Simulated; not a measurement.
GaSb in the wurtzite structure, relaxed with r2SCAN. Space group P6_3mc (No. 186), hexagonal; a = 4.324 Å, c = 7.120 Å in the conventional setting, 28.82 Å³ an atom. Around Ga lie 4 Sb at 2.65–2.66 Å; around Sb lie 4 Ga at 2.65–2.66 Å.

The axes x, y and z are those of this cell:
```
Ga Sb
1.0
     4.32364    0.00000    0.00000
    -2.16182    3.74438    0.00000
     0.00000    0.00000    7.11996
Ga Sb
2 2
Direct
  0.33333 0.66667 0.00045
  0.66667 0.33333 0.50045
  0.33333 0.66667 0.37455
  0.66667 0.33333 0.87455
```

Unstrained: With r2SCAN the gap is 0.407 eV and direct, at Γ. Meshes: r2SCAN 12×12×4. Strains are changes of length per length. After each strain the atoms were relaxed again with r2SCAN within the symmetry that the strain leaves, so tilts or polar shifts that break it weren't tested; points keep the names that they have in the unstrained zone. (Calculated; spin-unpolarised; the phase may be known or hypothetical.)

Q: Estimate what uniaxial -1.56 % along x, other directions held does to the gap.

A: r2SCAN: the gap goes from 0.407 to 0.434 eV (+0.027 eV); with r2SCAN the top three valence levels at Γ, grouped 2+1 from the top over 198 meV, become 1+1+1 over 327 meV. The r2SCAN energy rises by 2.2 meV an atom.

No spin-orbit coupling is included; it can move band edges with weight on the heavy atoms by tenths of an eV.

The splittings at Γ are without spin-orbit coupling, which regroups them where it is of like size or larger.

Of two timed runs behind this (r2SCAN single point; inputs of 4 atoms), the shorter needed 33 s of wall time and the longer 56 s, on 4 threads of Intel Xeon at 2.5 GHz (Skylake/Cascade Lake), where recorded. Some hosts were shared, so the times are rough. The program was a development build.
